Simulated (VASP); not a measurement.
**TlBr (rocksalt): gaps by functional in VASP**

```cif
data_structure
_symmetry_space_group_name_H-M 'P 1'
_symmetry_Int_Tables_number 1
_cell_length_a 4.7245
_cell_length_b 4.7245
_cell_length_c 4.7245
_cell_angle_alpha 60.000
_cell_angle_beta 60.000
_cell_angle_gamma 60.000
_cell_volume 74.57
loop_
_atom_site_label
_atom_site_type_symbol
_atom_site_fract_x
_atom_site_fract_y
_atom_site_fract_z
_atom_site_occupancy
Tl1 Tl 0.00000 0.00000 0.00000 1
Br1 Br 0.50000 0.50000 0.50000 1
```

All runs share this cell. Band v is the last that the valence electrons fill when counted band by band, and c is the next. A negative gap between them is a band overlap, as in a metal.

| level | gap (eV) | least direct gap (eV) | pressure (GPa) |
| --- | --- | --- | --- |
| PBE | 2.17 | 2.17 | 0.7 |
| r²SCAN | 2.51 | 2.51 | 0.0 |
| LDA | 1.93 | 1.93 | -2.3 |
| PBEsol | 2.05 | 2.05 | -1.0 |
| PBE with spin–orbit coupling | 1.98 | 1.98 | – |

Time and hardware: 5 timed runs behind this (inputs of 2 atoms) took 26 s to 2.6 min of wall time each (median 35 s), on one MPI rank of Intel Xeon Platinum 8488C. The hosts were shared with other jobs, which can slow a run.
